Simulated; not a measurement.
# Trial structures of HfC: starts and ends

These are results of an electronic-structure code, DFT PBE, scalar-relativistic, plane waves, PAW, not measurements. All cells share a 420 eV cutoff and Γ-centred k meshes spaced at most about 0.3 Å⁻¹ (about 0.25 or finer for metals, 2π included). No spin polarisation in the final relaxations.

Each guess was relaxed in cell and atoms at zero pressure, within the symmetry of its start. These are static total energies at zero pressure. Coordination counts C atoms around Hf (those within 1.25 times the shortest such distance or 1.15 times the sum of covalent radii).

| guess | made from | start group | V start (Å³/atom) | end group | V end (Å³/atom) | coordination at the end | gap on mesh (eV) | E over the lowest end (meV/atom) |
| --- | --- | --- | --- | --- | --- | --- | --- | --- |
| 1 | YTe type | P-6m2 | 16.5 | P-6m2 (tungsten carbide) | 13.2 | Hf 6 | 0 | 128 |
| 2 | random cell | P4/mmm | 16.5 | P4/mmm | 19.3 | Hf 4 | 0 | 699 |
| 3 | CrPt type | P4/mmm | 17.4 | Pm-3m (caesium chloride) | 12.2 | Hf 8 | 0 | 724 |
| 4 | VFe type | Cmmm | 15.7 | ? | ? | ? | ? | ? |
| 5 | CuBr type | F-43m | 15.9 | F-43m (zinc blende) | 16.0 | Hf 4 | 0.29 | 0 |

Guess 4 as it starts:

```cif
data_structure
_symmetry_space_group_name_H-M 'Cmmm'
_symmetry_Int_Tables_number 65
_cell_length_a 3.2292
_cell_length_b 4.3994
_cell_length_c 4.4165
_cell_angle_alpha 90.000
_cell_angle_beta 90.000
_cell_angle_gamma 90.000
_cell_volume 62.74
loop_
_atom_site_label
_atom_site_type_symbol
_atom_site_symmetry_multiplicity
_atom_site_Wyckoff_symbol
_atom_site_fract_x
_atom_site_fract_y
_atom_site_fract_z
_atom_site_occupancy
Hf1 Hf 2 c 0.50000 0.00000 0.50000 1
C1 C 2 a 0.00000 0.00000 0.00000 1
```

Question: Fill in the missing row: what does this guess relax into, and where does it rank?

Answer: It ends in space group Cmmm (No. 65), with a = 3.335 Å, b = 5.205 Å, c = 3.110 Å, 13.5 Å³/atom and no gap; its coordination is Hf 4. It lies 288 meV/atom over the lowest end, above guess 1 and below guess 2. Counting C atoms around Hf, this end and the lowest (guess 5) both have Hf 4.

```
Hf C
1.0
     1.66743   -2.60261    0.00000
     1.66743    2.60261    0.00000
     0.00000    0.00000    3.11043
Hf C
1 1
Direct
  0.50000 0.50000 0.50000
  0.00000 0.00000 0.00000
```

The zero of energy is the elements' standard structures at the same level; no fitted shifts are applied.

Question: Is the lowest end bound against the elements?

Answer: Yes: its formation energy is −0.283 eV/atom. It lies below the elements, which doesn't yet make it stable against other compounds or structures.

These runs have no spin–orbit coupling, which can matter for Hf. Kohn–Sham gaps at this level usually fall short of measured ones. The zero gap of P-6m2 may come from the functional, which often closes small gaps, or the cell may be a true semimetal. The reference form of C is held partly by dispersion forces, which this level lacks. Cells relaxed within their symmetry can be saddle points. The part of the Crystallography Open Database at hand lists HfC in space group No. 225, which no cell shown has. Some types were kept out of the candidates beforehand, so the set may lack a known form.

Zinc blende leads only among these five ends. HfC is well known as a refractory rock-salt carbide with octahedrally coordinated Hf, so the tetrahedral winner most likely reflects the missing competitor rather than a failure of the functional. Its negative formation energy therefore says little about how strongly the real carbide is bound.

Neither density nor coordination number orders the energies. The densest end, caesium chloride, and the most open one, P4/mmm, lie close together at the top, while three ends with four C neighbours span 0 to 699 meV/atom. What matters is probably how well the neighbours' arrangement lets Hf 5d mix with C 2p: the tetrahedron does this better than the flat four-fold environment in the Cmmm end. In zinc blende, the four valence electrons from each atom can just fill the bonding bands, leaving mainly Hf d states empty, which accounts for the small gap. That gap shouldn't be carried over to ordinary HfC, which conducts like a metal.

Timing: 5 of the runs behind this (PBE cell relaxation; inputs of 2 atoms) needed 19 s to 2.6 min of wall time each (median 39 s), on one thread of Arm Neoverse V1. Launch command: `dft run input.yaml --threads 1 --pin off --max-ram 2560MiB --backend cpu --events-out ev --progress --plain --runs-dir out`. The hosts were shared, so the times are rough. The program was a development build.
